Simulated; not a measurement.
## Stability of a relaxed cell of LaOs₃

Atoms and cell were relaxed at zero pressure (-0.5 % in volume from the start). The relaxed cell:

```
La Os
1.0
     4.13017    0.00000    0.00000
     0.00000    4.13017    0.00000
     0.00000    0.00000    4.13017
La Os
1 3
Direct
  0.00000 0.00000 0.00000
  0.00000 0.50000 0.50000
  0.50000 0.00000 0.50000
  0.50000 0.50000 0.00000
```

Space group Pm-3m (No. 221); conventional cell a = 4.130 Å, b = 4.130 Å, c = 4.130 Å, α = 90.00°, β = 90.00°, γ = 90.00°.

Computed with plane-wave PAW DFT: r2SCAN, 500 eV cutoff, 8×8×8 Γ-centred mesh, fermi-dirac occupations of width 0.100 eV. Spin: none; no U, no spin-orbit coupling.

**Question.** Where does it lie against the elements?

**Answer.** 0.867 eV an atom at 0 K against the elements' lowest computed crystals and the free molecules of gases, with no empirical correction.

**Question.** Does it lie on the convex hull?

**Answer.** Among the phases that we computed and relaxed alike, the lowest mixture with other formulas is 67 % Os + 33 % La3Os (shares of atoms). The cell lies 922 meV an atom above it, so it would gain by splitting into them.

The start was: a known structure type with other elements put in, at an estimated volume. An invented cell need not be a known compound.

Caveats: differences under 20 meV an atom lie within the error of meshes and cutoff; no moments were allowed, so a magnetic state may lie lower; the relaxation keeps the start's symmetry, so a distorted cell may lie lower; no spin-orbit coupling, which can move compounds of heavy elements by tens of meV.

The run behind this (4 atoms in its input) took 63 s of wall time on 2 threads of Arm Neoverse N1, with a peak memory of 0.59 GiB. Launch command: `dft run input.yaml --threads 2 --pin off --max-ram 2560MiB --backend cpu --events-out ev --progress --plain --runs-dir out`. The host was shared, and the program was a development build.
